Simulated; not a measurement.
**Sc3IrC4, a strained cell with displaced atoms**

```xyz
16
Lattice="5.3511 -0.1921 -0.2289 2.8855 -6.3184 -0.0745 1.6372 -0.0156 -5.6148" Properties=species:S:1:pos:R:3 pbc="T T T"
C     3.8822   -1.6625   -5.2164
C     3.4225   -1.8097   -0.5753
C     6.0521   -4.8324   -0.6758
C     6.4859   -4.8589   -5.3339
C     3.1173   -4.6912   -2.3907
C     4.1411   -4.6587   -3.2782
C     6.7558   -1.8658   -3.3652
C     5.6240   -1.7299   -2.6992
Sc    2.7955   -3.9359   -0.1527
Sc    7.0392   -2.6430   -5.8265
Sc    3.6497   -2.5352   -2.9257
Sc    6.2750   -4.0541   -2.9997
Sc    5.2456   -0.1656   -4.4501
Sc    4.7298   -6.3638   -1.4881
Ir    2.8347   -0.0893   -4.1633
Ir    7.2040   -6.4076   -1.7822
```

Level: revPBE, no spin polarisation; 420 eV; 4×3×3 (shifted by 0.5, 0.5, 0.5 steps) mesh; fermi-dirac occupations (width 0.1 eV); the program, fixed geometry.

**Stress.** The pressure is 11.7 GPa (compression positive), so with the atoms held at these fractions the cell would first expand; the forces are large, so a full relaxation may end otherwise. The principal stresses -1.0, 2.8, 33.2 GPa differ, so its shape would change too.
**Formation energy.** -0.25 eV an atom against the elements' usual phases (free molecules for gases, crystals otherwise, with no correction for O₂ or N₂), so it is bound against them; other compounds may still compete. Relaxing would lower it.
**At the Fermi level.** It is a metal, with about 3.9 states/eV a cell as the mean within 0.25 eV of the Fermi level, mostly Sc d (45 %), C p (31 %) and Ir d (18 %).
**Forces.** The largest is on C7: 4.62 eV/Å, components (3.68, 0.46, -2.77). It makes 167° with the line to a nearest neighbour, C8 at 1.32 Å, pointing away from it.

Origin: a strained cell with displaced atoms, so it need not be a known compound. Caveats: the k mesh is coarse if the cell is a metal; atoms or cell far from equilibrium; forces of this functional can be a tenth off on these datasets.

The run behind this (16 atoms in its input) needed 22 s (wall time) on 2 threads (processor not recorded). The program was a development build.
